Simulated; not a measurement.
**One structure, 3 elements: BI3, GaI3, TlI3**

Plane-wave DFT with scalar-relativistic PAW potentials, cutoff 420 eV, Γ-centred meshes chosen by cell and gap, Gaussian smearing with energies taken to zero width. Every cell was relaxed (cell and atoms) in a run of its own, within the symmetry of its start. Functional: PBE.

All members share space group P4/mmm and the same sites; only the element on one set of sites changes (B, Ga, Tl). Members needn't be the stable form of their composition. Energies over the elements, where given, are against the elements' standard states in the same functional (H₂, N₂, O₂ and halogens uncorrected, Hg as a solid). The first member:

Space group P4/mmm (No. 123). a = 5.708 Å, b = 5.708 Å, c = 3.846 Å, α = 90.00°, β = 90.00°, γ = 90.00°
```
atom site symmetry x y z
   B    1a     4/mmm  0.0000  0.0000  0.0000
   I    2e mmm.  0.0000  0.5000  0.5000
   I    1c     4/mmm  0.5000  0.5000  0.0000
```

| compound | V (Å³/atom) | a (Å) | c (Å) | energy over elements (eV/atom) |
| --- | --- | --- | --- | --- |
| BI3 | 31.32 | 5.708 | 3.846 | 1.346 |
| TlI3 | 37.94 | 6.004 | 4.210 | -0.081 |

Task: Predict the member with Ga.

Result: V (Å³/atom) 35.03, a (Å) 5.910, c (Å) 4.012, energy over elements (eV/atom) 0.110. Interpolating linearly in period between B and Tl would give 34.63 Å³/atom (1.1 % too small), with 0.633 eV/atom over the elements. Over the whole series the volume grows at each step down the group; all are metallic on the mesh; binding against the elements strengthens.

Spin-orbit coupling is left out, which matters for the bands of heavy elements. For Tl, Pb and Bi spin-orbit coupling shifts energies too.

Run times: 7 timed runs behind this (inputs of 2 to 12 atoms) took 0.82 s to 7.2 min of wall time each (median 28 s), on 1 to 8 threads of Arm Neoverse V2 or Intel Xeon 6975P-C (Granite Rapids), where recorded. Launch command of the longest: `dft run input.yaml --threads 1 --pin off --max-ram 2560MiB --backend cpu --events-out ev --progress --plain --runs-dir out`. Some hosts were shared, and the program was a development build.
